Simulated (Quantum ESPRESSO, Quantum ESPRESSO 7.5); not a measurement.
## 1T-SiS2, 1 layer: k-mesh convergence

Which setting serves for 1T-SiS2, 1 layer? The runs below step through one kind of setting.

Main program and level: Quantum ESPRESSO 7.5; plane-wave DFT, PBE, GBRV ultrasoft pseudopotentials.

### 1. The structure

The cell holds 3 atoms: 2 S and 1 Si. Its edges and angles: a = 3.300 Å, b = 3.300 Å, c = 18.789 Å, α = 90.0°, β = 90.0°, γ = 120.0°. It derives from SiS2. Vacuum lies along c.

This sheet is a model structure: its symmetry is held, and its stability is not tested here.

### 2. Self-consistent run: 22×22×1 points

The first run is the reference of the series.

Contents of c0.in:

```
&control
  prefix = 'c0'
  outdir = './out'
  pseudo_dir = './pseudo'
  calculation = 'scf'
  tprnfor = .true.
/
&system
  ibrav = 0
  nat = 3
  ntyp = 2
  ecutwfc = 40
  ecutrho = 200
  occupations = 'smearing'
  smearing = 'fd'
  degauss = 0.004
  assume_isolated = 'esm'
  esm_bc = 'bc1'
/
&electrons
  conv_thr = 1e-07
  mixing_beta = 0.4
  electron_maxstep = 120
  mixing_mode = 'local-TF'
/
ATOMIC_SPECIES
  S   32.0600  s_pbe_v1.4.uspp.F.UPF
  Si  28.0850  si_pbe_v1.uspp.F.UPF
CELL_PARAMETERS angstrom
  3.30000000000000 0.00000000000000 0.00000000000000
  -1.65000000000000 2.85788383248865 0.00000000000000
  0.00000000000000 0.00000000000000 18.78885438199983
ATOMIC_POSITIONS crystal
  S   0.666666666667 0.333333333333 -0.047604136624
  Si  0.000000000000 0.000000000000 0.000000000000
  S   0.333333333333 0.666666666667 0.047604136624
K_POINTS automatic
  22 22 1 0 0 0
```

The run is started by

```console
$ OMP_NUM_THREADS=1 mpirun -n 4 pw.x -nk 4 -in c0.in > c0.out
```

The log of the run:

```text
Program PWSCF v.7.5 starts
[citation notice left out]

     Parallel version (MPI & OpenMP), running on       4 processor cores
     Number of MPI processes:                 4
     Threads/MPI process:                     1

     MPI processes distributed on     1 nodes
[...]
Current dimensions of program PWSCF are:
     Max number of different atomic species (ntypx) = 10
     Max number of k-points (npk) =  40000
     Max angular momentum in pseudopotentials (lmaxx) =  4
     Message from routine setup:
     using ibrav=0 with symmetry is DISCOURAGED, use correct ibrav instead

     K-points division:     npool     =       4
     Subspace diagonalization in iterative solution of the eigenvalue problem:
     a serial algorithm will be used

     G-vector sticks info
     --------------------
     sticks:   dense  smooth     PW     G-vecs:    dense   smooth      PW
     Sum         535     433    121                56961    41051    6763

     Using Slab Decomposition

     bravais-lattice index     =            0
     lattice parameter (alat)  =       6.2361  a.u.
     unit-cell volume          =    1195.7914 (a.u.)^3
     number of atoms/cell      =            3
     number of atomic types    =            2
     number of electrons       =        16.00
     number of Kohn-Sham states=           12
     kinetic-energy cutoff     =      40.0000  Ry
     charge density cutoff     =     200.0000  Ry
     scf convergence threshold =      1.0E-07
     mixing beta               =       0.4000
     number of iterations used =            8  local-TF  mixing
     Exchange-correlation= SLA  PW   PBE  PBE
                           (   1   4   3   4   0   0   0)

     Effective Screening Medium Method
     =================================
     Boundary Conditions: Vacuum-Slab-Vacuum
     total charge in unit cell        =   0.0000
     grid points for fit at edges     =        4

     celldm(1)=   6.236096  celldm(2)=   0.000000  celldm(3)=   0.000000
     celldm(4)=   0.000000  celldm(5)=   0.000000  celldm(6)=   0.000000

     crystal axes: (cart. coord. in units of alat)
               a(1) = (   1.000000   0.000000   0.000000 )
               a(2) = (  -0.500000   0.866025   0.000000 )
               a(3) = (   0.000000   0.000000   5.693592 )

     reciprocal axes: (cart. coord. in units 2 pi/alat)
               b(1) = (  1.000000  0.577350 -0.000000 )
               b(2) = (  0.000000  1.154701  0.000000 )
               b(3) = (  0.000000 -0.000000  0.175636 )

     PseudoPot. # 1 for S  read from file:
     ./pseudo/s_pbe_v1.4.uspp.F.UPF
     Pseudo is Ultrasoft + core correction, Zval =  6.0
     Generated by new atomic code, or converted to UPF format
     Using radial grid of  907 points,  6 beta functions with:
                l(1) =   0
                l(2) =   0
                l(3) =   1
                l(4) =   1
                l(5) =   2
                l(6) =   2
     Q(r) pseudized with  8 coefficients,  rinner =    1.300   1.300   1.300
                                                       1.300   1.300

     PseudoPot. # 2 for Si read from file:
     ./pseudo/si_pbe_v1.uspp.F.UPF
     Pseudo is Ultrasoft + core correction, Zval =  4.0
     Generated by new atomic code, or converted to UPF format
     Using radial grid of  899 points,  6 beta functions with:
                l(1) =   0
                l(2) =   0
                l(3) =   1
                l(4) =   1
                l(5) =   2
                l(6) =   2
     Q(r) pseudized with  8 coefficients,  rinner =    0.900   0.900   0.900
                                                       0.900   0.900

     atomic species   valence    mass     pseudopotential
     S                 6.00    32.06000     S ( 1.00)
     Si                4.00    28.08500     Si( 1.00)

     12 Sym. Ops., with inversion, found

   Cartesian axes

     site n.     atom                  positions (alat units)
         1        S      tau(   1) = (   0.5000000   0.2886751  -0.2710385  )
         2        Si     tau(   2) = (   0.0000000   0.0000000   0.0000000  )
         3        S      tau(   3) = (  -0.0000000   0.5773503   0.2710385  )

     number of k points=    52  Fermi-Dirac smearing, width (Ry)=  0.0040
                       cart. coord. in units 2pi/alat
        k(    1) = (   0.0000000   0.0000000   0.0000000), wk =   0.0041322
        k(    2) = (   0.0000000   0.0524864   0.0000000), wk =   0.0247934
        k(    3) = (   0.0000000   0.1049728   0.0000000), wk =   0.0247934
        k(    4) = (   0.0000000   0.1574592   0.0000000), wk =   0.0247934
        k(    5) = (   0.0000000   0.2099456   0.0000000), wk =   0.0247934
        k(    6) = (   0.0000000   0.2624319   0.0000000), wk =   0.0247934
        k(    7) = (   0.0000000   0.3149183   0.0000000), wk =   0.0247934
        k(    8) = (   0.0000000   0.3674047   0.0000000), wk =   0.0247934
        k(    9) = (   0.0000000   0.4198911   0.0000000), wk =   0.0247934
        k(   10) = (   0.0000000   0.4723775   0.0000000), wk =   0.0247934
[...]
k(   52) = (   0.3181818   0.5511071   0.0000000), wk =   0.0247934

     Dense  grid:    56961 G-vectors     FFT dimensions: (  30,  30, 160)

     Smooth grid:    41051 G-vectors     FFT dimensions: (  25,  25, 144)

     Estimated max dynamical RAM per process >      96.49 MB

     Estimated total dynamical RAM >     344.26 MB

     Initial potential from superposition of free atoms

     starting charge      15.9993, renormalised to      16.0000

     negative rho (up, down):  3.984E-04 0.000E+00
     Starting wfcs are   12 randomized atomic wfcs

     total cpu time spent up to now is        2.0 secs

     per-process dynamical memory:    52.5 Mb

     Self-consistent Calculation

     iteration #  1     ecut=    40.00 Ry     beta= 0.40
     Davidson diagonalization with overlap
     ethr =  1.00E-02,  avg # of iterations = 10.2

     Threshold (ethr) on eigenvalues was too large:
     Diagonalizing with lowered threshold

     Davidson diagonalization with overlap
     ethr =  5.97E-04,  avg # of iterations =  8.0

     negative rho (up, down):  6.156E-05 0.000E+00

     total cpu time spent up to now is        4.4 secs

     total energy              =     -57.71156104 Ry
     estimated scf accuracy    <       0.11696359 Ry

     iteration #  2     ecut=    40.00 Ry     beta= 0.40
[...]
negative rho (up, down):  7.844E-08 0.000E+00

[...]
total energy              =     -57.68437503 Ry
     estimated scf accuracy    <       0.07011402 Ry

     iteration #  3     ecut=    40.00 Ry     beta= 0.40
[...]
c_bands:  1 eigenvalues not converged
[...]
total energy              =     -57.69260253 Ry
     estimated scf accuracy    <       0.00803282 Ry

     iteration #  4     ecut=    40.00 Ry     beta= 0.40
[...]
c_bands:  1 eigenvalues not converged
     c_bands:  1 eigenvalues not converged
     c_bands:  1 eigenvalues not converged
     c_bands:  1 eigenvalues not converged
[...]
total energy              =     -57.70126441 Ry
     estimated scf accuracy    <       0.00213535 Ry

     iteration #  5     ecut=    40.00 Ry     beta= 0.40
[...]
c_bands:  1 eigenvalues not converged
     c_bands:  1 eigenvalues not converged
[...]
total energy              =     -57.70200742 Ry
     estimated scf accuracy    <       0.00174641 Ry

     iteration #  6     ecut=    40.00 Ry     beta= 0.40
[...]
total energy              =     -57.70241988 Ry
     estimated scf accuracy    <       0.00287096 Ry

     iteration #  7     ecut=    40.00 Ry     beta= 0.40
[...]
total energy              =     -57.70413658 Ry
     estimated scf accuracy    <       0.00193963 Ry

     iteration #  8     ecut=    40.00 Ry     beta= 0.40
[...]
negative rho (up, down):  9.821E-04 0.000E+00

[...]
total energy              =     -57.70006121 Ry
     estimated scf accuracy    <       0.00637116 Ry

     iteration #  9     ecut=    40.00 Ry     beta= 0.40
[...]
c_bands:  1 eigenvalues not converged
[...]
negative rho (up, down):  8.733E-04 0.000E+00

[...]
total energy              =     -57.70256663 Ry
     estimated scf accuracy    <       0.00195101 Ry

     iteration # 10     ecut=    40.00 Ry     beta= 0.40
[...]
negative rho (up, down):  7.676E-04 0.000E+00

[...]
total energy              =     -57.70103074 Ry
     estimated scf accuracy    <       0.00184073 Ry

     iteration # 11     ecut=    40.00 Ry     beta= 0.40
[...]
negative rho (up, down):  6.529E-04 0.000E+00

[...]
total energy              =     -57.70142731 Ry
     estimated scf accuracy    <       0.00014613 Ry

     iteration # 12     ecut=    40.00 Ry     beta= 0.40
[...]
c_bands:  1 eigenvalues not converged
     c_bands:  1 eigenvalues not converged
     c_bands:  1 eigenvalues not converged
[...]
negative rho (up, down):  4.466E-04 0.000E+00

[...]
total energy              =     -57.70141626 Ry
     estimated scf accuracy    <       0.00001364 Ry

     iteration # 13     ecut=    40.00 Ry     beta= 0.40
[...]
negative rho (up, down):  3.884E-04 0.000E+00

[...]
total energy              =     -57.70141609 Ry
     estimated scf accuracy    <       0.00001532 Ry

     iteration # 14     ecut=    40.00 Ry     beta= 0.40
[...]
negative rho (up, down):  4.457E-04 0.000E+00

[...]
total energy              =     -57.70139633 Ry
     estimated scf accuracy    <       0.00000859 Ry

[...]
iteration # 18     ecut=    40.00 Ry     beta= 0.40
[...]
negative rho (up, down):  4.381E-04 0.000E+00

[...]
total energy              =     -57.70139390 Ry
     estimated scf accuracy    <       0.00000080 Ry

     iteration # 19     ecut=    40.00 Ry     beta= 0.40
[...]
negative rho (up, down):  4.352E-04 0.000E+00

[...]
total energy              =     -57.70139404 Ry
     estimated scf accuracy    <       0.00000054 Ry

     iteration # 20     ecut=    40.00 Ry     beta= 0.40
[...]
negative rho (up, down):  4.346E-04 0.000E+00

[...]
total energy              =     -57.70139480 Ry
     estimated scf accuracy    <       0.00000071 Ry

     iteration # 21     ecut=    40.00 Ry     beta= 0.40
[...]
negative rho (up, down):  4.401E-04 0.000E+00

[...]
total energy              =     -57.70139380 Ry
     estimated scf accuracy    <       0.00000068 Ry

     iteration # 22     ecut=    40.00 Ry     beta= 0.40
[...]
negative rho (up, down):  4.409E-04 0.000E+00

[...]
total energy              =     -57.70139360 Ry
     estimated scf accuracy    <       0.00000049 Ry

     iteration # 23     ecut=    40.00 Ry     beta= 0.40
[...]
negative rho (up, down):  4.418E-04 0.000E+00

[...]
total energy              =     -57.70139348 Ry
     estimated scf accuracy    <       0.00000046 Ry

     iteration # 24     ecut=    40.00 Ry     beta= 0.40
[...]
negative rho (up, down):  4.448E-04 0.000E+00

[...]
total energy              =     -57.70139339 Ry
     estimated scf accuracy    <       0.00000036 Ry

     iteration # 25     ecut=    40.00 Ry     beta= 0.40
[...]
negative rho (up, down):  4.418E-04 0.000E+00

[...]
End of self-consistent calculation

          k = 0.0000 0.0000 0.0000 (  5159 PWs)   bands (ev):

   -24.0599 -18.4364 -10.4839  -9.2699  -9.2699  -8.6029  -8.6029  -6.2253
    -2.7890  -2.6389  -1.0093  -1.0093

          k = 0.0000 0.0525 0.0000 (  5137 PWs)   bands (ev):

   -24.0273 -18.4211 -10.4738  -9.6944  -9.5277  -8.5242  -8.3507  -6.0945
    -2.7055  -2.4683  -1.1757  -1.0423

          k = 0.0000 0.1050 0.0000 (  5123 PWs)   bands (ev):

   -23.9298 -18.3776 -10.5778 -10.3656  -9.9543  -8.6104  -7.9476  -5.8300
    -2.4497  -2.1586  -1.3627  -1.0870

          k = 0.0000 0.1575 0.0000 (  5119 PWs)   bands (ev):

   -23.7679 -18.3135 -11.4331 -10.3819 -10.3787  -8.8569  -7.5780  -5.6568
    -2.3698  -2.0251  -1.0411  -0.8649

          k = 0.0000 0.2099 0.0000 (  5097 PWs)   bands (ev):

   -23.5429 -18.2437 -12.3286 -10.7796 -10.3994  -9.1113  -7.2899  -5.6914
    -2.7410  -1.5270  -0.8357  -0.4257

          k = 0.0000 0.2624 0.0000 (  5101 PWs)   bands (ev):

   -23.2566 -18.1948 -13.1568 -11.1358 -10.5599  -9.2303  -7.0998  -5.9267
    -3.0416  -1.1098  -0.4417  -0.1422

[...]
the Fermi energy is    -4.7697 ev

!    total energy              =     -57.70139361 Ry
     estimated scf accuracy    <          9.9E-09 Ry
     smearing contrib. (-TS)   =      -0.00000000 Ry
     internal energy E=F+TS    =     -57.70139360 Ry

     The total energy is F=E-TS. E is the sum of the following terms:
     one-electron contribution =     208.70378665 Ry
     hartree contribution      =    -103.48499109 Ry
     xc contribution           =     -21.89125212 Ry
     ewald contribution        =    -141.02893704 Ry

     convergence has been achieved in  25 iterations

     negative rho (up, down):  4.418E-04 0.000E+00

     Forces acting on atoms (cartesian axes, Ry/au):

     atom    1 type  1   force =    -0.00000000   -0.00000000   -0.25014023
     atom    2 type  2   force =     0.00000000    0.00000000    0.00000000
     atom    3 type  1   force =     0.00000000   -0.00000000    0.25014023

     Total force =     0.353752     Total SCF correction =     0.000241

[...]
=------------------------------------------------------------------------------=
   JOB DONE.
=------------------------------------------------------------------------------=
```

Wall time 29 s (4 MPI ranks of Intel Xeon 6975P-C (Granite Rapids), shared host); peak memory 0.41 GiB; 1.9 min of CPU time.

Read from the output:

| Property | Result |
| --- | --- |
| free energy | -785.0675 eV |
| Fermi energy | -4.770 eV |
| valence top, on the run's zero | -5.618 eV |
| conduction bottom, on the run's zero | -3.968 eV |
| gap by band count | 1.650 eV |
| vacuum line at the lower end of the cell, over the valence top | 5.618 eV |
| vacuum line at the upper end of the cell, over the valence top | 5.618 eV |

Electrostatic potential energy of an electron; zero at the highest filled level of the SCF mesh. The potential energy, planar mean by z:

```tsv
z (Å)	potential energy, planar mean (eV)
-9.0	5.62
-8.5	5.62
-8.0	5.62
-7.5	5.62
-7.0	5.62
-6.5	5.62
-6.0	5.62
-5.5	5.62
-5.0	5.62
-4.5	5.62
-4.0	5.61
-3.5	5.60
-3.0	5.53
-2.5	5.24
-2.0	3.91
-1.5	-2.15
-1.0	-13.8
-0.5	-15.6
0.0	-14.1
0.5	-15.6
1.0	-13.8
1.5	-2.15
2.0	3.91
2.5	5.24
3.0	5.53
3.5	5.60
4.0	5.61
4.5	5.62
5.0	5.62
5.5	5.62
6.0	5.62
6.5	5.62
7.0	5.62
7.5	5.62
8.0	5.62
8.5	5.62
9.0	5.62
```

The program's own clock; routines nest. Time by routine:

```tsv
routine	wall time (s)	calls
PWSCF	28.48	1
electrons	26.24	1
c_bands	16.97	26
cegterg	11.63	338
h_psi	8.83	1991
vloc_psi	6.9	1991
fftw	6.47	29816
sum_band	3.87	26
mix_rho	2.85	26
init_run	1.94	1
newd	1.76	26
ffts	1.34	2556
calbec	1.26	2381
h_psi:calbec	0.98	1991
```

The vacuum levels are read from the outermost 0.7 Å of the cell on either side.

The run needed 25 iterations to bring the estimated error under 1e-07 Ry; the largest force on any atom, held or free, is 6.43 eV/Å, so this geometry is far from relaxed and its levels are not those of the real material.

Inside the slab this potential holds the local part of the pseudopotentials, which can be repulsive at the nuclei; only its value in the vacuum has a meaning of its own.

### 3. Ground state: 16×16×1 points

c1.in is the input of step 2 with these lines changed:

```diff
@@ -1,3 +1,3 @@
 &control
-  prefix = 'c0'
+  prefix = 'c1'
   outdir = './out'
@@ -37,2 +37,2 @@
 K_POINTS automatic
-  22 22 1 0 0 0
+  16 16 1 0 0 0
```

The run is started by

```console
$ OMP_NUM_THREADS=1 mpirun -n 4 pw.x -nk 4 -in c1.in > c1.out
```

The log of the run:

```text
[banner, memory and clock lines left out]
Program PWSCF v.7.5 starts
[...]
Message from routine setup:
[...]
number of electrons       =        16.00
     number of Kohn-Sham states=           12
     kinetic-energy cutoff     =      40.0000  Ry
     charge density cutoff     =     200.0000  Ry
[...]
number of k points=    30  Fermi-Dirac smearing, width (Ry)=  0.0040
[...]
Dense  grid:    56961 G-vectors     FFT dimensions: (  30,  30, 160)
[...]
negative rho (up, down):  3.984E-04 0.000E+00
     Starting wfcs are   12 randomized atomic wfcs
[...]
negative rho (up, down):  5.856E-05 0.000E+00
[...]
estimated scf accuracy    <       0.11958461 Ry
[...]
negative rho (up, down):  6.788E-08 0.000E+00
[...]
estimated scf accuracy    <       0.07170582 Ry
[...]
estimated scf accuracy    <       0.00814194 Ry
[...]
estimated scf accuracy    <       0.00206033 Ry
[...]
estimated scf accuracy    <       0.00174936 Ry
[...]
estimated scf accuracy    <       0.00295688 Ry
[...]
estimated scf accuracy    <       0.00189890 Ry
[...]
negative rho (up, down):  1.316E-03 0.000E+00
[...]
estimated scf accuracy    <       0.00599054 Ry
[...]
negative rho (up, down):  7.236E-04 0.000E+00
[...]
estimated scf accuracy    <       0.00146772 Ry
[...]
negative rho (up, down):  8.275E-04 0.000E+00
[...]
estimated scf accuracy    <       0.00127134 Ry
[...]
negative rho (up, down):  7.511E-04 0.000E+00
[...]
estimated scf accuracy    <       0.00014035 Ry
[...]
negative rho (up, down):  4.403E-04 0.000E+00
[...]
estimated scf accuracy    <       0.00001278 Ry
[...]
negative rho (up, down):  4.354E-04 0.000E+00
[...]
estimated scf accuracy    <       0.00001143 Ry
[...]
negative rho (up, down):  4.260E-04 0.000E+00
[...]
estimated scf accuracy    <       0.00000554 Ry
[...]
negative rho (up, down):  4.390E-04 0.000E+00
[...]
estimated scf accuracy    <       0.00000128 Ry
[...]
negative rho (up, down):  4.390E-04 0.000E+00
[...]
estimated scf accuracy    <       0.00000039 Ry
[...]
negative rho (up, down):  4.409E-04 0.000E+00
[...]
estimated scf accuracy    <       0.00000020 Ry
[...]
negative rho (up, down):  4.417E-04 0.000E+00
[...]
the Fermi energy is    -4.7679 ev
!    total energy              =     -57.70139359 Ry
     estimated scf accuracy    <       0.00000003 Ry
     smearing contrib. (-TS)   =      -0.00000000 Ry
     internal energy E=F+TS    =     -57.70139359 Ry
[...]
one-electron contribution =     208.70299407 Ry
     hartree contribution      =    -103.48415823 Ry
     xc contribution           =     -21.89129239 Ry
     ewald contribution        =    -141.02893704 Ry
     convergence has been achieved in  18 iterations
     negative rho (up, down):  4.417E-04 0.000E+00
[...]
Total force =     0.353391     Total SCF correction =     0.000198
[...]
```

Elapsed: 17 s, on 4 MPI ranks; peak memory 0.38 GiB.

This step gave:

```
Fermi energy                                                   : -4.768 eV
valence top, on the run's zero                                 : -5.626 eV
conduction bottom, on the run's zero                           : -3.966 eV
gap by band count                                              : 1.660 eV
vacuum line at the lower end of the cell, over the valence top : 5.626 eV
vacuum line at the upper end of the cell, over the valence top : 5.626 eV
```

The program's own clock; routines nest. Time by routine:

```tsv
routine	wall time (s)	calls
PWSCF	16.73	1
electrons	14.58	1
c_bands	8.58	19
cegterg	6.1	152
h_psi	4.74	1124
vloc_psi	3.71	1124
fftw	3.47	14850
sum_band	2.3	19
init_run	1.88	1
mix_rho	1.81	19
newd	1.34	19
ffts	1.05	1679
hinit0	0.84	1
fft	0.7	257
```

Counted from each run's own zero (the valence top), the vacuum level differs from the first run's by +9 meV.

[end of part 1 of 2]

[Logs are printed without paths, hosts, clocks, repeated set-up lines and the standing remarks that a program may print on its own settings, such as how far it seeks lower states.]

[Hosts, paths, dates, database ids (printed as entryN), source tags and the programs' standing remarks are cut or masked in the printed files.]

[Maps of the electrostatic potential energy from the unnamed code leave out the sawtooth potential of an applied field or a dipole correction, so their vacuum need not be flat; planar profiles and work functions include it.]
